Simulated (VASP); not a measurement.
## TePt: single point with PBE+U

TePt:

```
CELL_PARAMETERS angstrom
3.95488 0.00000 0.00000
-1.97744 3.42502 0.00000
0.00000 0.00000 3.85976
ATOMIC_POSITIONS crystal
Pt 0.00000 0.00000 0.00000
Te 0.66667 0.33333 0.50000
```

Measurements of this composition are mostly on another form, of space group No. 166.

```
Program                : VASP 6.6.1
Task                   : single point
Functional             : PBE
Potentials or basis    : VASP PAW PBE potentials, release 64 (Pt, Te)
Cutoff                 : 520 eV
k mesh                 : 6 × 6 × 5
Occupations            : gaussian, width 0.05 eV
Spin                   : collinear spin, ferromagnetic start
Starting moments       : [0.5, 0.0] μB
Fixed moment           : 0 μB
Hubbard terms          : Pt d U = 4 eV
Further INCAR settings : ALGO = Normal; EDIFF = 1e-06; NBANDS = 19
```

- Pressure: -12.5 GPa
- Net moment: 0.00 μB per cell
- Valence electrons inside the program's atomic spheres: Pt 9.24; Te 3.16

Stress tensor (GPa, compression positive):
```
-10.64   0.00   0.00
  0.00 -10.64   0.00
  0.00   0.00 -16.11
```

Eigenvalues of the final occupation matrices:
| site | spin | trace | eigenvalues |
| --- | --- | --- | --- |
| site 1 d | 1 | 4.29 | 0.80 0.80 0.89 0.89 0.92 |
| site 1 d | 2 | 4.29 | 0.80 0.80 0.89 0.89 0.92 |

Run time: 35 s on 1 thread of Intel(R) Xeon(R) Platinum 8488C (Sapphire Rapids), on a shared host, peak memory 0.2 GiB.

Caveat: the total moment is fixed, so each spin has its own Fermi level; the U is typed as a test and isn't derived for this compound. The state reached can hang on the start; a lower one may exist.
